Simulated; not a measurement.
The calculation used an electronic-structure code, DFT PBE, scalar-relativistic, plane waves, PAW. Settings: cutoff 420 eV, Γ-centred meshes spaced at most about 0.3 Å⁻¹, and about 0.25 Å⁻¹ or finer for metals (2π included), Gaussian smearing. No spin polarisation in the final relaxations.

Temperature and zero-point effects are left out.

Two relaxed structures of Sn2As3:

A.

```xyz
5
Lattice="5.5840 0.0000 0.0000 -2.7920 4.8359 0.0000 0.0000 0.0000 5.4101" Properties=species:S:1:pos:R:3 pbc="T T T"
Sn    0.0000    3.2239    0.0000
Sn    2.7920    1.6120    0.0000
As    2.7920    0.0000    2.7051
As   -1.3960    2.4180    2.7051
As    1.3960    2.4180    2.7051
```

B.

```xyz
5
Lattice="3.8973 0.0000 0.0000 -1.9487 3.3752 0.0000 0.0000 0.0000 9.6855" Properties=species:S:1:pos:R:3 pbc="T T T"
Sn    1.9487    1.1251    7.9204
Sn    0.0000    2.2501    1.7652
As    1.9487    1.1251    4.1588
As    0.0000    2.2501    5.5267
As    0.0000    0.0000    0.0000
```

Problem. Which is lower in energy, and by how much?

Solution. B is lower, by 199 meV/atom. A has space group P6/mmm (No. 191), 29.2 Å³/atom and no gap on its mesh; B has space group P-3m1 (No. 164), 25.5 Å³/atom and no gap. Counting As atoms around Sn (those within 1.25 times the shortest such distance or 1.15 times the sum of covalent radii, 1.27 where that leaves under three; a plus sign parts nearer from farther groups; the shortest distance is added where it exceeds 1.18 times the sum of covalent radii), A has Sn 6 from 3.1 Å and B has Sn 3+3. The denser one is the lower, and pressure would at first widen the difference. Even the lower one lies +0.07 eV/atom against the reference forms of the elements (uncorrected), so neither is stable at this level. In A, Sn has 6 As at 3.15 Å and 3 Sn at 3.22 Å; around As lie 4 As at 2.79 Å and 4 Sn at 3.15 Å. In B, around Sn lie 3 As at 2.86 Å and 3 As at 3.29 Å; As on a site of symmetry 3m is surrounded by 3 As at 2.63 Å and 3 Sn at 3.29 Å; As on a site of symmetry -3m is surrounded by 6 Sn at 2.86 Å. Both come from invented guesses.

In P6/mmm, P-3m1 an odd number of electrons in the primitive cell allows no gap without spin; a larger cell or a magnetic state could open one. A magnetic state wasn't ruled out in cells without spin, among them P6/mmm, P-3m1. Cells relaxed within their symmetry can be saddle points.

Cost: of two of the runs behind this (PBE cell relaxation; inputs of 5 atoms), the shorter took 7.2 min of wall time and the longer 9.2 min, on one thread of Intel Xeon at 2.5 GHz (Skylake/Cascade Lake). Launch command: `dft run input.yaml --threads 1 --pin off --max-ram 2560MiB --backend cpu --events-out ev --progress --plain --runs-dir out`. The hosts were shared, so the times are rough. The program was a development build.
